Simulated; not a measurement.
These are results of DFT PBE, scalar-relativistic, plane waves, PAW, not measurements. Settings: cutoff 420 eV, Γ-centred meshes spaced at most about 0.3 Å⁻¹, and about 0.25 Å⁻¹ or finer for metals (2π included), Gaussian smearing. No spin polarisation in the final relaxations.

These are static total energies at zero pressure.

Two forms of MoW were relaxed alike.

A.

Space group Fd-3m:1 (No. 227). a = 6.345 Å, b = 6.345 Å, c = 6.345 Å, α = 90.00°, β = 90.00°, γ = 90.00°
```csv
atom,site,symmetry,x,y,z
Mo,8b,-43m,0.2500,0.7500,0.2500
W,8a,-43m,0.2500,0.2500,0.2500
```

B.

Space group P-6m2 (No. 187). a = 2.766 Å, b = 2.766 Å, c = 4.929 Å, α = 90.00°, β = 90.00°, γ = 120.00°
| atom | site | symmetry | x | y | z |
| --- | --- | --- | --- | --- | --- |
| Mo | 1a | -6m2 | 0.0000 | 0.0000 | 0.0000 |
| W | 1d | -6m2 | 0.3333 | 0.6667 | 0.5000 |

Question: Which would you expect to be lower, and how large is the difference?

Answer: A is lower, by 0.47 eV/atom. A has the NaTl (B32) type, space group Fd-3m (No. 227), 16.0 Å³/atom and no gap on its mesh; B has Mo and W ordered on hcp sites, space group P-6m2 (No. 187), 16.3 Å³/atom and no gap. Counting all near atoms (those within 1.25 times the shortest distance at each site; a plus sign parts nearer from farther groups), A has Mo 8+6, W 8+6 and B has Mo 12, W 12. Both come from invented guesses. A third cell relaxed alike, in Pm-3m, lies 7 meV/atom below the lower of the two.

Spin–orbit coupling, which can matter for W, is left out. Cells relaxed within their symmetry can be saddle points.

Run times: 3 of the runs behind this (PBE cell relaxation; inputs of 2 to 4 atoms) needed 80 s to 8.8 min of wall time each, on one thread of Intel Xeon at 2.5 GHz (Skylake/Cascade Lake). Launch command: `dft run input.yaml --threads 1 --pin off --max-ram 2560MiB --backend cpu --events-out ev --progress --plain --runs-dir out`. The hosts were shared, and the program was a development build.
